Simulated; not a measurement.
Two states of CrHgF₆

```
F Cr Hg
1.0
     5.14044   -0.05446    0.01877
    -2.61739    4.45724    0.02620
     0.04885   -2.91524    4.77758
F Cr Hg
6 1 1
Direct
  0.28135 0.87757 0.81527
  0.93547 0.15181 0.78632
  0.59134 0.56579 0.79887
  0.78733 0.20025 0.19849
  0.14449 0.89468 0.24296
  0.39661 0.47450 0.22839
  0.00165 0.02760 0.00636
  0.51769 0.02297 0.50577
```

Method: r2SCAN; PAW, plane waves to 500 eV, 4×5×4 (shifted by 0.5, 0.5, 0.5 steps) mesh, fermi-dirac occupations (width 0.1 eV), atoms fixed.

State A: Cr7 up (collinear spin). State B: no moments (no spin polarisation).

Question: Which state is lower, and how do they differ?

Answer: State A is lower by 202.7 meV an atom at zero smearing; in free energy at this smearing B lies +183.6 meV an atom from A.

| state | free energy (meV/atom) | largest moment in a small sphere (μB) | net moment (μB/cell) | gap on mesh (eV) | pressure (GPa) | largest force (eV/Å) |
| --- | --- | --- | --- | --- | --- | --- |
| A | 0.0 | 1.66 | 2.00 | 0.26 | -3.3 | 3.23 |
| B | 183.6 | 0.00 | 0.00 | metal | -4.0 | 3.33 |

Origin: a strained cell with displaced atoms, so it need not be a known compound. Caveats: semilocal functionals often miss the gap of such magnets; the k mesh is coarse if the cell is a metal; atoms or cell far from equilibrium; the gap is not wide against the smearing; the Fermi level lies in a narrow band between gaps, which spin or distortion may split.

Time and hardware: of two timed runs behind this (inputs of 8 atoms), the shorter needed 58 s of wall time and the longer 2.3 min, on one thread (processor not recorded). The program was a development build.
